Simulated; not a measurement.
CSnFF as a chair-type functionalised monolayer at its r2SCAN geometry, run in a plane-wave code at 4 levels of theory. The calculation is spin-unpolarised, and the structure need not be a phase that has been made.

The LDA input:
```yaml
crystal:
  lattice:
    - [3.6732237646, 0.0, 0.0]
    - [-1.8366118823, 3.1811050939, 0.0]
    - [0.0, 0.0, 31.156933336]
  atoms:
    - { symbol: C, position: [0.3333333333, 0.6666666667, 0.3301183538] }
    - { symbol: Sn, position: [0.6666666667, 0.3333333333, 0.3103483585] }
    - { symbol: F, position: [0.3333333333, 0.6666666667, 0.3756160741] }
    - { symbol: F, position: [0.6666666667, 0.3333333333, 0.2492246677] }
  periodic: [true, true, false]
kpoints:
  mp_grid: { grid: [12, 12, 1] }
  band_path:
    path: [[0.0, 0.0, 0.0], [0.5, 0.0, 0.0], [0.3333333333, 0.3333333333, 0.0]]
    npoints: 1
hamiltonian:
  xc: lda
scf:
  occupations: { method: fixed }
  n_extra_bands: 5
output:
  forces: true
  stress: true
  eigenvalues: true
```

Main results, then, where recorded, the levels near the gap in eV from the Fermi energy (columns number the bands from 0), one row a point of the path (Γ, M, K):
```
Crystal: 4 atoms, lattice volume = 364.066 Å³
Symmetry: 6 space group operations
Space group: P3m1 (ITA 156)
```
```
Basis set: ecut = 420 eV, 7101 PW (Γ)
k-points: 19 of 144 (time reversal used)
SCF 1 converged in 9 iterations: F = -7706.953290 eV  dr2 = 9.57e-9
Free energy (F): -7706.953290 eV
Fermi energy:    -7.446406 eV
--- Forces (eV/Å), atoms counted from 1 ---
  atom   1  C       0.00000      0.00000      0.59902
  atom   2  Sn      0.00000      0.00000    -0.08126
  atom   3  F       0.00000      0.00000    -0.72140
  atom   4  F       0.00000      0.00000      0.20291
--- 2D stress c σ (N/m, compression-positive) ---
       -1.103659       0.000000       0.000000
        0.000000      -1.103659       0.000000
        0.000000       0.000000       0.000000
  P = ½ c Tr σ = -1.1037 N/m
```
```tsv
band_12	band_13	band_14	band_15	band_16	band_17	band_18
-2.844	-2.844	0.000	0.000	1.080	2.209	5.987
-3.321	-3.029	-2.925	-1.113	2.710	4.636	5.397
-3.596	-3.009	-2.940	-2.196	4.764	5.692	5.983
```

With LDA the gap is 1.08 eV and direct, at Γ.

r2SCAN. Against the first input these blocks differ (the band path and keys that only write files left aside):
```yaml
hamiltonian:
  xc: r2scan
```

```
Basis set: ecut = 500 eV, 9293 PW (Γ)
k-points: 19 of 144 (time reversal used)
SCF 1 converged in 9 iterations: F = -7907.132723 eV  dr2 = 2.50e-8
Free energy (F): -7907.132723 eV
Fermi energy:    -7.392425 eV
--- Forces (eV/Å), atoms counted from 1 ---
  atom   1  C       0.00000      0.00000    -0.00056
  atom   2  Sn      0.00000      0.00000      0.00028
  atom   3  F       0.00000      0.00000      0.00088
  atom   4  F       0.00000      0.00000    -0.00057
--- 2D stress c σ (N/m, compression-positive) ---
        0.005011       0.000000       0.000000
        0.000000       0.005011       0.000000
        0.000000       0.000000       0.000000
  P = ½ c Tr σ = 0.0050 N/m
```
```tsv
band_12	band_13	band_14	band_15	band_16	band_17	band_18
-3.154	-3.154	0.000	0.000	1.407	2.637	6.286
-3.573	-3.324	-3.143	-1.201	3.093	5.235	5.959
-3.835	-3.314	-3.100	-2.390	5.394	6.252	6.639
```

r2SCAN gives a direct gap of 1.41 eV at Γ. The mean stress is close to zero (0.01 N/m).

Question: In the first input these blocks are replaced (the band path and keys that only write files left aside):
```yaml
kpoints:
  mp_grid: { grid: [6, 6, 1] }
hamiltonian:
  xc: hse06
```
What comes out?

Answer:
```
Basis set: ecut = 420 eV, 7101 PW (Γ)
k-points: 7 of 36 (time reversal used)
SCF 1 stopped early in 5 iterations: F = -7889.191121 eV  dr2 = 5.44e-5
Exchange kernel: α = 0.2500, screened, ω = 0.2079 Å⁻¹, Wigner–Seitz truncation, v(0) = 1046.4423 eV·Å³, q-mesh 6×6×1
SCF 2 stopped early in 7 iterations: F = -7892.755253 eV  dr2 = 1.89e-6
hybrid outer 1: dexx = +1.339e-2 eV, tail = 4.55e-5 eV
SCF 3 converged in 5 iterations: F = -7892.755370 eV  dr2 = 9.83e-10
hybrid outer 2: dexx = +6.135e-7 eV, tail = 1.87e-8 eV, Δε = 3.52e-3 eV, ΔF = 2.55e-2 eV/Å
SCF 4 converged in 2 iterations: F = -7892.755370 eV  dr2 = 1.24e-10
hybrid outer 3: dexx = +4.202e-10 eV, tail = 2.91e-10 eV, Δε = 5.86e-5 eV, ΔF = 3.52e-4 eV/Å
Free energy (F): -7892.755370 eV
Fermi energy:    -7.973445 eV
--- Forces (eV/Å), atoms counted from 1 ---
  atom   1  C       0.00000      0.00000      0.25024
  atom   2  Sn      0.00000      0.00000    -0.06799
  atom   3  F       0.00000      0.00000    -0.34818
  atom   4  F       0.00000      0.00000      0.16608
--- 2D stress c σ (N/m, compression-positive) ---
       -0.418316       0.000000       0.000000
        0.000000      -0.418316       0.000000
        0.000000       0.000000       0.000000
  P = ½ c Tr σ = -0.4183 N/m
```
```tsv
band_12	band_13	band_14	band_15	band_16	band_17	band_18
-3.770	-3.770	0.000	0.000	2.184	3.504	6.639
-4.130	-3.935	-3.554	-1.313	3.834	6.154	6.893
-4.402	-3.919	-3.449	-2.695	6.328	7.318	7.476
```
HSE06 gives a direct gap of 2.18 eV at Γ. The mean stress, -0.4 N/m, is small, and the program warns that its thresholds are loose for a hybrid's stress.

Question: In the first input these blocks are replaced (the band path and keys that only write files left aside):
```yaml
kpoints:
  mp_grid: { grid: [6, 6, 1] }
hamiltonian:
  xc: hf
```
What comes out?

Answer:
```
Basis set: ecut = 420 eV, 7101 PW (Γ)
k-points: 7 of 36 (time reversal used)
SCF 1 stopped early in 5 iterations: F = -7793.364410 eV  dr2 = 5.98e-5
SCF 2 stopped early in 8 iterations: F = -7806.871738 eV  dr2 = 4.29e-5
hybrid outer 1: dexx = +9.466e-1 eV, tail = 1.03e-2 eV
SCF 3 stopped early in 5 iterations: F = -7806.878749 eV  dr2 = 7.56e-7
hybrid outer 2: dexx = +9.436e-4 eV, tail = 8.65e-5 eV, Δε = 3.49e-2 eV, ΔF = 4.11e-1 eV/Å
SCF 4 stopped early in 4 iterations: F = -7806.878684 eV  dr2 = 1.06e-7
hybrid outer 3: dexx = +1.878e-5 eV, tail = 2.09e-6 eV, Δε = 7.17e-3 eV, ΔF = 2.74e-2 eV/Å
SCF 5 converged in 5 iterations: F = -7806.878680 eV  dr2 = 1.88e-10
hybrid outer 4: dexx = +6.189e-7 eV, tail = 6.28e-8 eV, Δε = 1.03e-3 eV, ΔF = 3.55e-3 eV/Å
SCF 6 converged in 3 iterations: F = -7806.878680 eV  dr2 = 2.13e-10
hybrid outer 5: dexx = +1.755e-8 eV, tail = 2.38e-9 eV, Δε = 2.07e-4 eV, ΔF = 5.31e-4 eV/Å
Free energy (F): -7806.878680 eV
Fermi energy:    -11.025308 eV
--- Forces (eV/Å), atoms counted from 1 ---
  atom   1  C       0.00000      0.00000      0.11679
  atom   2  Sn      0.00000      0.00000    -0.36720
  atom   3  F       0.00000      0.00000    -0.67762
  atom   4  F       0.00000      0.00000      0.92800
--- 2D stress c σ (N/m, compression-positive) ---
       -0.788758       0.000000       0.000000
        0.000000      -0.788758       0.000000
        0.000000       0.000000       0.000000
  P = ½ c Tr σ = -0.7888 N/m
```
```tsv
band_12	band_13	band_14	band_15	band_16	band_17	band_18
-6.839	-6.839	0.000	0.000	8.612	10.022	10.235
-6.988	-6.977	-5.336	-1.803	10.249	13.375	13.741
-7.336	-6.859	-5.059	-3.858	13.838	14.277	14.510
```
Hartree-Fock gives a direct gap of 8.61 eV at Γ. With the atoms held, the mean in-plane stress is -0.8 N/m (compression positive). (The program warns that its thresholds are loose for a hybrid's stress.)

Small level splittings and stresses of the hybrids carry the error of their coarser meshes.

Totals of different functionals can't be compared.

Spin-orbit coupling is left out, which matters wherever the heavy atoms make up the band edges.

Timing: 7 timed runs behind this (inputs of 4 atoms) took 5.4 s to 2.6 min of wall time each (median 43 s), on 4 threads of Arm Neoverse V2. For example: LDA single point, 5.4 s; r2SCAN single point, 12 s; r2SCAN relaxation, 49 s; HSE06 single point, 1.9 min. Launch command: `dft run input.yaml --threads 4 --pin off --max-ram 5529MiB --backend cpu --events-out ev --progress --plain --runs-dir out`. Each time covers all that its run computed. The hosts were shared, and the program was a development build.
